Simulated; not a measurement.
The calculation used DFT PBE, scalar-relativistic, plane waves, PAW. All cells share a 420 eV cutoff and Γ-centred k meshes spaced at most about 0.3 Å⁻¹ (about 0.25 or finer for metals, 2π included). No spin polarisation.

These are static total energies at zero pressure.

Two relaxed structures of Al₂Cl:

A. Space group P-3m1 (No. 164), trigonal, a = 3.116 Å, c = 6.599 Å. Around Al lie 3 Cl at 2.80 Å, 3 Al at 2.92 Å and 6 Al at 3.12 Å; Cl has 6 Al at 2.80 Å and 6 Cl at 3.12 Å.

B. Space group R-3m (No. 166), trigonal, a = 3.094 Å, c = 20.068 Å. Al has 3 Cl at 2.80 Å and 9 Al at 2.97–3.09 Å; Cl is surrounded by 6 Al at 2.80 Å and 6 Cl at 3.09 Å.

Question: Which would you expect to be lower, and how large is the difference?

Answer: A is lower, by 18 meV/atom. A has the anti-cadmium iodide type, space group P-3m1 (No. 164), 18.5 Å³/atom and no gap on its mesh; B has space group R-3m (No. 166), 18.5 Å³/atom and no gap. Both come from invented guesses. The lowest form computed isn't among them: it has space group P4/nmm (No. 129), 20.1 Å³/atom and lies 150 meV/atom below the best shown.

For metals, differences of a few meV/atom aren't resolved. In P-3m1, R-3m an odd number of electrons in the primitive cell allows no gap without spin; a larger cell or a magnetic state could open one. Cells relaxed within their symmetry can be saddle points. Some structure types and database cells were kept out of the candidates from the start, so a known form may be missing.
